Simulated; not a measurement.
Tl2In2SiSe3: reading a single point

```
CELL_PARAMETERS angstrom
-3.98906 3.95953 3.43601
3.93962 -3.92881 3.34148
4.05159 3.99134 -3.39978
ATOMIC_POSITIONS crystal
In 0.74493 0.24986 0.50478
In 0.26342 0.78339 0.51057
Tl 0.20814 0.22256 0.98143
Tl 0.74687 0.77895 0.00831
Se 0.68369 0.19479 0.86966
Se 0.18016 0.34325 0.52009
Si 0.35706 0.85067 0.17737
Se 0.81318 0.67051 0.48389
```

Level: PBE, no spin polarisation; 420 eV; 4×4×3 Γ-centred mesh; fermi-dirac occupations (width 0.1 eV); the program, fixed geometry.

**At the Fermi level.** It is a metal on this mesh, though the bands barely overlap, with about 3.3 states/eV a cell as the mean within 0.25 eV of the Fermi level, mostly Si p (41 %) and Se p (37 %).
**Charges.** Bader charges in e: Tl +0.46, In +0.74 to +0.78, Si -0.17, Se -0.77 to -0.73. In the mean In gives up most and Se takes most.
**Formation energy.** -0.07 eV an atom against the elements' usual phases (free molecules for gases, crystals otherwise, with no correction for O₂ or N₂), so it is bound against them; other compounds may still compete. Relaxing would lower it.
**Stress.** The pressure is 4.1 GPa (compression positive), so with the atoms held at these fractions the cell would first expand; the forces are large, so a full relaxation may end otherwise. The principal stresses 0.4, 4.6, 7.3 GPa differ, so its shape would change too.
**Forces.** The largest is on Si7: 2.21 eV/Å, components (-1.56, -1.38, -0.73). It makes 159° with the line to a nearest neighbour, In1 at 2.42 Å, pointing away from it.

Origin: a cell with a point defect, so it need not be a known compound. Caveats: many states at the Fermi level without spin polarisation, so a magnetic state may lie lower; the k mesh is coarse if the cell is a metal; atoms or cell far from equilibrium.

Cost: the run behind this (8 atoms in its input) took 2 min (wall time) on 2 threads (processor not recorded). The program was a development build.
